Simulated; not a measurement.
**Phonons of SrHg in the CsCl-type structure**

Level of theory: DFT, PBEsol, scalar-relativistic, no spin polarisation; plane waves to 420 eV with PAW datasets, Gaussian smearing of 0.15 eV. The datasets are the program's generated set soft_2.

```
Sr Hg
1.0
     3.91362    0.00000    0.00000
     0.00000    3.91362    0.00000
     0.00000    0.00000    3.91362
Sr Hg
1 1
Direct
  0.00000 0.00000 0.00000
  0.50000 0.50000 0.50000
```

The start was a prototype's sites filled with these elements; the Crystallography Open Database holds the compound in this structure.

Force constants come from finite displacements in a 2×2×2 supercell (the unit cell's 10×10×10 k-mesh, folded to it); the long-range dipole term is not included. Points in reciprocal vectors of this cell: Γ = (0.000, 0.000, 0.000), X = (0.000, 0.500, 0.000), M = (0.500, 0.500, 0.000), R = (0.500, 0.500, 0.500).

Q: Is the structure dynamically stable along this path, and where does the spectrum end?

A: Yes: no branch is imaginary beyond numerical noise. The highest frequency is 121 cm⁻¹, at R. Points that don't fit the supercell are interpolated.

Frequencies at the named points (cm⁻¹, imaginary ones negative):
```tsv
point	ω (cm⁻¹)
Γ	0 0 0 91 91 91
X	52 52 52 80 80 121
M	34 34 50 70 120 120
R	48 48 48 121 121 121
```

Q: What does the harmonic approximation give for the vibrational free energy, entropy and heat capacity?

A: Zero-point energy 13.4 meV/atom.
```csv
T (K),F_vib (meV/atom),S (J/K per mole of atoms),C_V (J/K per mole of atoms)
100,-0.4,27.9,22.5
200,-38.7,44.3,24.3
300,-90.0,54.2,24.6
400,-150.0,61.3,24.8
500,-216.5,66.8,24.8
600,-288.2,71.4,24.9
700,-364.2,75.2,24.9
800,-443.9,78.5,24.9
900,-526.8,81.5,24.9
1000,-612.6,84.1,24.9
```

The highest mode, 121 cm⁻¹, is worth 170 K. At 300 K the heat capacity has reached 99 % of the classical limit 3R = 24.9 J/K per mole of atoms, since all modes lie under k_BT.

The crystal is a metal or nearly so; low and unstable modes depend on mesh and smearing.

Cost: 75 s on 4 threads of Arm Neoverse V1, on a shared host, peak memory 2.2 GiB.

No spin–orbit coupling, a notable omission for heavy elements.
